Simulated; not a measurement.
Computed with DFT PBE, scalar-relativistic, plane waves, PAW. All cells share a 420 eV cutoff and Γ-centred k meshes spaced about 0.3 Å⁻¹ or finer (0.25 for metals, 2π included). No spin polarisation.

These are static total energies at zero pressure.

Two forms of LuF were relaxed alike.

1.

```
Lu F
1.0
     1.82386    1.05300    6.38712
    -1.82386    1.05300    6.38712
     0.00000   -2.10601    6.38712
Lu F
2 2
Direct
  0.23755 0.23755 0.23755
  0.76245 0.76245 0.76245
  0.62823 0.62823 0.62823
  0.37177 0.37177 0.37177
```

2.

```
Lu F
1.0
     3.58435    0.00000    0.00000
    -1.79217    3.10414    0.00000
     0.00000    0.00000    4.27665
Lu F
1 1
Direct
  0.00000 0.00000 0.50000
  0.00000 0.00000 0.00000
```

Problem. Which form is favoured at zero pressure, and by what margin per atom?

Solution. Cell 1 is lower, by 32 meV/atom. Cell 1 has space group R-3m (No. 166), 18.4 Å³/atom and no gap on its mesh; cell 2 has space group P6/mmm (No. 191), 23.8 Å³/atom and no gap. Counting F atoms around Lu (those within 1.25 times the shortest such distance or 1.15 times the sum of covalent radii, 1.27 where that leaves under three), cell 1 has Lu 4 and cell 2 has Lu 2. The denser one is the lower, and pressure would at first widen the difference. In cell 1, Lu has 3 F at 2.38 Å and 1 F at 2.57 Å; F is surrounded by 3 Lu at 2.38 Å, 3 F at 2.57 Å and 1 Lu at 2.57 Å. In cell 2, around Lu lie 2 F at 2.14 Å; around F lie 2 Lu at 2.14 Å. Both come from trial cells of a structure search, whose lowest cell (Pmmn, 18.4 Å³/atom) lies 90 meV/atom below the lower of the two.

A magnetic state wasn't ruled out in cells without spin, among them R-3m. Cells relaxed within their symmetry can be saddle points. Some candidate types were left out of the draw beforehand, so a known form may be missing.

Timing: 3 of the runs behind this (PBE cell relaxation; inputs of 2 to 8 atoms) took 69 s to 19 min of wall time each, on one thread of Intel Xeon at 2.5 GHz (Skylake/Cascade Lake). Launch command: `dft run input.yaml --threads 1 --pin off --max-ram 2560MiB --backend cpu --events-out ev --progress --plain --runs-dir out`. The hosts were shared, and the program was a development build.
